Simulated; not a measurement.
## A failing phonon run on GaN

Computed with an electronic-structure code, DFT PBE, scalar-relativistic, plane waves, PAW.

Launched with:
```bash
dft run input.yaml --threads 1 --pin off --max-ram 1228MiB --backend cpu --events-out ev --progress --plain --runs-dir out
```

Input (bare energies are in eV):
```yaml
crystal:
  lattice:
    - [0.0, 2.1339, 2.1339]
    - [2.1339, 0.0, 2.1339]
    - [2.1339, 2.1339, 0.0]
  atoms:
    - { symbol: Ga, position: [0.0, 0.0, 0.0] }
    - { symbol: "N", position: [0.5, 0.5, 0.5] }
basis:
  ecutwfc: 420
kpoints:
  mp_grid: { grid: [14, 14, 14] }
hamiltonian:
  xc: pbe
scf:
  occupations: { method: fixed }
  max_iter: 80
output:
  eigenvalues: true
phonons:
  method: fd
  dielectric: false
  amplitude: 0.01
```

The program ended with:
```
Error: invalid value for `phonons.supercell`: required by the finite-displacement method on a deck with neither qmesh nor qpoints — the diagonal repeat sets the real-space truncation of the force constants; set supercell: [n1, n2, n3], or qmesh: [n1, n2, n3] to solve the wavevectors of that mesh each in its own smallest supercell, or method: dfpt for the supercell-free response
```

**Question.** What in the input causes this, and what does a sound run give?

**Answer.** The cause is finite displacements with the supercell key left out of the input. With this input instead (crystal left out)
```yaml
basis:
  ecutwfc: 420
kpoints:
  mp_grid: { grid: [14, 14, 14] }
hamiltonian:
  xc: pbe
scf:
  occupations: { method: fixed }
output:
  eigenvalues: true
phonons:
  method: dfpt
  dielectric: true
  rigid_motions: translations
```
the run finishes and gives the optical modes at Γ (cm⁻¹, by rank, those that always equal the one before left out, no LO field; i marks imaginary), ε∞ and the mean Born charge of atom 1:
| setting | mode 1 | ε∞ | Z* of atom 1 |
| --- | --- | --- | --- |
| reference run | 210 | 8.54 | 3.64 |
The cell is the ideal cubic rocksalt prototype; this isn't the usual structure of the compound.

Cost: 2 runs of about 0.9 core-minutes in all, on Intel Xeon 6975P-C (Granite Rapids) (shared hosts).